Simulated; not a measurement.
Level of theory: DFT PBE, scalar-relativistic, plane waves, PAW. All cells share a 420 eV cutoff and Γ-centred k meshes spaced at most about 0.3 Å⁻¹ (about 0.25 or finer for metals, 2π included). No spin polarisation.

All energies are static (0 K, no zero-point motion).

**Question.** Order these relaxed structures of MgSn2N2 by energy, lowest first, with the energy over the lowest of them.
A.

Space group P4/mmm (No. 123). a = 4.592 Å, b = 4.592 Å, c = 5.685 Å, α = 90.00°, β = 90.00°, γ = 90.00°
```
atom  site  symmetry       x       y       z
  Mg    1a     4/mmm  0.0000  0.0000  0.0000
  Sn    1d     4/mmm  0.5000  0.5000  0.5000
  Sn    1c     4/mmm  0.5000  0.5000  0.0000
   N    2g       4mm  0.0000  0.0000  0.5998
```

B.

Space group P3m1 (No. 156). a = 3.471 Å, b = 3.471 Å, c = 9.162 Å, α = 90.00°, β = 90.00°, γ = 120.00°
```
atom  site  symmetry       x       y       z
  Mg    1b       3m. 0.3333  0.6667  0.9560
  Sn    1b       3m. 0.3333  0.6667  0.2878
  Sn    1c       3m. 0.6667  0.3333  0.6353
   N    1b       3m. 0.3333  0.6667  0.7152
   N    1c       3m. 0.6667  0.3333  0.4057
```

C.

Space group P-6m2 (No. 187). a = 5.695 Å, b = 5.695 Å, c = 5.713 Å, α = 90.00°, β = 90.00°, γ = 120.00°
```json
{"atom": "Mg", "site": "1a", "symmetry": "-6m2", "x": "0.0000", "y": "0.0000", "z": "0.0000"}
{"atom": "Sn", "site": "1c", "symmetry": "-6m2", "x": "0.3333", "y": "0.6667", "z": "0.0000"}
{"atom": "Sn", "site": "1d", "symmetry": "-6m2", "x": "0.3333", "y": "0.6667", "z": "0.5000"}
{"atom": "N", "site": "2i", "symmetry": "3m.", "x": "0.6667", "y": "0.3333", "z": "0.9028"}
```

**Answer.** B (0 meV/atom), A (218 meV/atom), C (314 meV/atom). Counting N atoms around Mg and Sn (those within 1.25 times the shortest such distance or 1.15 times the sum of covalent radii; the shortest distance is added where it exceeds 1.18 times the sum of covalent radii; a slash parts the counts of unlike sites): B has Mg 1, Sn 3/4; A has Mg 2, Sn 8 from 3.3 Å/8+8 from 4.0 Å; C has Mg 6 from 3.3 Å, Sn 6 from 3.3 Å/6+6 from 4.0 Å. A holds N–N pairs as short as in free N₂ molecules (shortest 1.13 Å); C holds N–N pairs as short as in free N₂ molecules (shortest 1.11 Å) (bonds between like non-metal atoms; other contacts aren't counted). Origin: A and C, invented; B, invented, then shaken at random and relaxed again. The lowest form computed isn't among them: it has space group P-3m1 (No. 164), 16.8 Å³/atom and lies 0.35 eV/atom below the best shown. Even the lowest of the cells shown lies +0.25 eV/atom against the elements.

Cells relaxed within their symmetry can be saddle points. Some structure types and database cells were kept out of the candidates from the start, so a known form may be missing.
